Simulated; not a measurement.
Formulas on structure types

These are results of DFT PBE, scalar-relativistic, plane waves, PAW, not measurements. Settings: cutoff 420 eV, Γ-centred meshes no coarser than 0.19 Å⁻¹ for metals and 0.3 Å⁻¹ for insulators (2π included), Gaussian smearing.

Each formula was placed on the sites of the named type and relaxed at zero pressure without lowering the symmetry. No run is spin-polarised. The smearing is 0.1 eV for metals and 0.01 to 0.02 eV otherwise. Formation energies are uncorrected and refer to the elements' standard structures at the same level.

For metals, differences of a few meV/atom aren't resolved. Spin–orbit coupling is left out.

```tsv
formula	started on type	final group	a or a / b (Å)	c (Å)	V (Å³/atom)	E over elements (eV/atom)	gap on mesh (eV)
TaI	hexagonal BN	P6_3/mmc	4.73	5.79	28.1	1.73	0.00
SnW3	TiAl3 (D0_22)	I4/mmm	4.06	8.34	17.2	?	0.00
KRe	caesium chloride	Pm-3m	3.64	3.64	24.0	3.23	0.00
Sn3Ir	ReO3	Pm-3m	5.22	5.22	35.5	0.42	0.00
```

(1) E over elements (eV/atom) of SnW3 on the TiAl3 (D0_22) type?

## Answers

(1) 0.55

Cost: 4 runs of about 6.8 core-minutes in all, on Intel Xeon Platinum 8259CL (Skylake/Cascade Lake), Arm Neoverse V2, Intel Xeon Platinum 8488C (Sapphire Rapids) and other processors (shared hosts).